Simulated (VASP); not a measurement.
CuF2:

```
CELL_PARAMETERS angstrom
2.93669 0.00000 0.00000
-1.46835 2.54325 0.00000
0.00000 0.00000 4.73749
ATOMIC_POSITIONS crystal
Cu 0.00000 0.00000 0.00000
F 0.33333 0.66667 0.25200
F 0.66667 0.33333 0.74800
```

The cell comes from a database or a generator and needn't be the stable form of this composition.

- Program: VASP 6.6.1
- Task: relaxation of cell and atoms
- Functional: PBE
- Potentials or basis: VASP PAW PBE potentials, release 64 (Cu, F)
- Cutoff: 900 eV
- k mesh: 10 × 10 × 6
- Occupations: fermi-dirac, width 0.05 eV
- Spin: no spin polarisation

At the start: pressure 2.0 GPa; volume 11.79 Å³/atom.

Q: How do energy, volume and symmetry change on relaxing?

A: Over 30 steps the energy falls by 134.5 meV/atom and the volume is 14.27 Å³/atom (+21.0 %); space group P-3m1 (No. 164, to 0.05 Å).

Step by step:
```
step  energy change (eV)  largest force (eV/Å)  pressure (GPa)  volume (Å³)
   1              0.0000                0.8733            1.97        35.38
   2             -0.1567                0.7384            1.86        36.11
   3             -0.3826                0.1469           -0.17        38.00
   4             -0.3827                0.1288           -0.29        38.05
   5             -0.3850                0.0011            1.07        37.87
   6             -0.3850                0.0086            1.01        37.88
   7             -0.3873                0.0027            0.89        38.14
   8             -0.3929                0.0156            0.69        38.92
   9             -0.3992                0.0526            0.29        40.49
  10             -0.3983                0.1403            0.03        43.65
  11             -0.4007                0.0804           -0.96        44.88
  12             -0.4017                0.0039           -0.64        44.45
  13             -0.3942                0.1384            2.08        43.55
  14             -0.4024                0.0267            0.00        44.25
  15             -0.4026                0.0006           -0.10        44.21
  16             -0.4026                0.0012           -0.11        44.21
  17             -0.4026                0.0079            0.03        44.04
  18             -0.4026                0.0107            0.11        43.98
  19             -0.4026                0.0101            0.05        44.01
  20             -0.4027                0.0081            0.11        43.96
  21             -0.4028                0.0053            0.09        43.85
  22             -0.4029                0.0000            0.11        43.63
  23             -0.4031                0.0095            0.06        43.20
  24             -0.4030                0.0279            0.13        42.35
  25             -0.4032                0.0181            0.19        42.77
  26             -0.4032                0.0126            0.09        42.99
  27             -0.4034                0.0259           -0.19        42.95
  28             -0.4034                0.0253           -0.15        42.96
  29             -0.4034                0.0184            0.08        42.73
  30             -0.4035                0.0014           -0.02        42.82
```

Final structure:
```
Cu F
1.0
     3.19533    0.00000    0.00000
    -1.59766    2.76724    0.00000
     0.00000    0.00000    4.84248
Cu F
1 2
Cartesian
  0.0000 0.0000 0.0000
  0.0000 1.8448 0.9168
  1.5977 0.9224 3.9257
```

Caveat: the volume moved by over 15 % at a fixed basis, so the end points are rough; an odd number of electrons without spin polarisation forces a metal; a magnetic or distorted state may lie lower; the run has no spin polarisation.

Cost: the PBE cell relaxation behind this (3 atoms in its input) took 36 min on one MPI rank of Intel Xeon Platinum 8375C (Ice Lake). Launch command: `mpirun -np 1 vasp_std > vasp.out`. The host was shared with other jobs.
